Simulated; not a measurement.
Antifluorite K₂S, relaxed with r2SCAN: the symmetry is Fm-3m (No. 225, cubic); conventional cell a = 7.406 Å, 33.84 Å³ an atom. S is surrounded by 8 K at 3.21 Å; K is surrounded by 4 S at 3.21 Å. The cell was then strained (x, y and z are the cube axes), with the atoms relaxed again; stress is positive in compression. Calculated for a static, non-magnetic cell.

- Uniaxial +1.0 % along x, other directions held: r2SCAN's stress changes by -0.35 GPa along the strain and -0.12 GPa across it.
- Isotropic -1.57 % on every length: the pressure changes by +1.07 GPa, and the HSE06 gap (X → Γ) goes from 3.309 to 3.445 eV.
- Uniaxial strain of +1.0 % along [111], atoms relaxed: the xy stress changes by -0.067 GPa.

(1) Estimate C₁₁, C₁₂ and the bulk modulus from the uniaxial step.

(2) What bulk modulus does the isotropic step give?

(3) Give the volume deformation potential of that gap and its pressure coefficient.

(4) Estimate C₄₄.

Results:

(1) With compression positive, C₁₁ ≈ −Δσ∥/ε = (+0.35)/(+0.0100) = 35 GPa and C₁₂ ≈ (+0.12)/(+0.0100) = 12 GPa; B = (C₁₁ + 2C₁₂)/3 = 20 GPa. A one-sided step carries third-order terms: it reads low by some per cent.

(2) Δ ln V = 3 ln(0.9843) = -0.0475, so B ≈ −ΔP/Δ ln V = 23 GPa, against 20 GPa from C₁₁ and C₁₂; one-sided steps of finite size carry third-order terms.

(3) a_V = ΔE_g/Δ ln V = (+0.136)/(-0.0475) = -2.86 eV; dE_g/dP = −a_V/B = +127 meV/GPa, with HSE06's gap and r2SCAN's modulus.

(4) A strain ε along [111] has ε_xy = ε/3 = +0.00333, an engineering shear of 2ε/3, so C₄₄ ≈ −Δσ_xy/(2ε/3) = 10 GPa, atoms relaxed.

Where an edge lies off the special points, it is a point of the mesh or the k point where a search put PBE's edge or least direct gap, reused for the other functionals, whose own edges may lie a little apart.

The meshes of the hybrids are coarse, so their gaps aren't converged to the digits shown.

Wall times with 3 atoms in the input: r2SCAN single point (4 runs), 1.7 to 5.9 s each; HSE06 single point (2 runs), 18 to 40 s each. They ran on 2 to 4 threads (processor not recorded). Launch command of the longest: `dft run input.yaml --threads 2 --pin off --max-ram 2211MiB --backend cpu --events-out ev --progress --plain --runs-dir out`. Each time covers all that its run computed. The program was a development build.
